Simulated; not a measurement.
A crystal relaxed with r2SCAN in a PAW code has space group R-3m:H (No. 166) and a = 4.362 Å, c = 21.444 Å.

```
atom  site       x       y       z
  Xx    3a  0.0000  0.0000  0.0000
  Sn    3b  0.6667  0.3333  0.8333
  Te    6c  0.3333  0.6667  0.9225
```

The r2SCAN gap is indirect, 0.25 eV (Γ to F), below the direct gap of 0.29 eV at F. The PBE gap is indirect, 0.23 eV (Γ to F), below the direct gap of 0.25 eV at Γ. The lowest empty level at Γ lies only 21 meV higher, so the place of the conduction bottom isn't settled. Meshes: r2SCAN 8×8×8, PBE 8×8×8.

Problem. Which element is Xx?
A. Ge
B. Pb
C. Si
D. C

Solution. A. Xx is Ge: SnGeTe2, ordered on the rocksalt lattice (R-3m) with 4 atoms a cell. Around Ge lie 6 Te at 3.02 Å; around Sn lie 6 Te at 3.16 Å; around Te lie 3 Ge at 3.02 Å and 3 Sn at 3.16 Å.

No spin polarisation. The prototype was imposed, so other structures may be more stable.

Spin-orbit coupling is left out, which matters wherever the heavy atoms make up the band edges.

Wall times with 4 atoms in the input: PBE band structure, 9.8 s; r2SCAN single point, 19 s; PBE relaxation, 28 s; r2SCAN relaxation, 35 s. They ran on 2 threads of AMD EPYC 7R43 (Zen 3). The times give a sense of scale, and aren't a controlled comparison. The hosts were shared with other jobs. The program was a development build.
